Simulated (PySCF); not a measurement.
Runs of PySCF 2.14.0 on CNH. The cell holds a molecule in a box, 3 atoms: a = 10.000 Å, b = 12.000 Å, c = 10.000 Å, α = 90.00°, β = 90.00°, γ = 90.00°. 

```tsv
task	level	conv_tol	grid for exchange and correlation	frozen core bands	exxdiv	three-body dispersion term	gap on the mesh (eV)
atomic charges	SVWN5	1e-07 Ha	Becke, atom-centred	-	-	-	8.21
CCSD(T) correlation energy	HF	1e-08 Ha	-	2	ewald	-	18.47
excitation energies (Tamm-Dancoff)	PBE0	1e-08 Ha	Becke, atom-centred	2	ewald	-	(a)
atomic charges	N12	1e-07 Ha	Becke, atom-centred	-	-	-	8.37
atomic charges	M06-2X+D3	1e-07 Ha	Becke, atom-centred	-	ewald	no	13.70
MP2 correlation energy	HF	1e-08 Ha	-	2	ewald	-	18.47
atomic charges	TPSS+D3	1e-07 Ha	Becke, atom-centred	-	-	no	(b)
```

Alike in all rows: potentials or basis cc-pvdz (all-electron); no spin polarisation; cell as given; k mesh 1 × 1 × 1; smearing fixed.

Q: Fill in the values left out.

A: (a) 11.06; (b) 8.62.

Caveats: this is a molecule in a periodic box at the Γ point, so its band gap is the HOMO-LUMO gap; the basis of atomic orbitals isn't converged, which shifts pressures, moduli and gaps; the basis is small and the box finite, so much correlation energy is missing and levels can be off by tenths of an eV (some runs); the iterative solver can pass over a root and still report convergence (some runs).

Runs at the PBE level aren't shown here.

Cost: 7 timed runs behind this (inputs of 3 atoms) needed 4.5 to 14 s of wall time each (median 7.8 s), on 2 threads of Intel Xeon at 2.5 GHz (Skylake/Cascade Lake). The hosts were shared with other jobs.
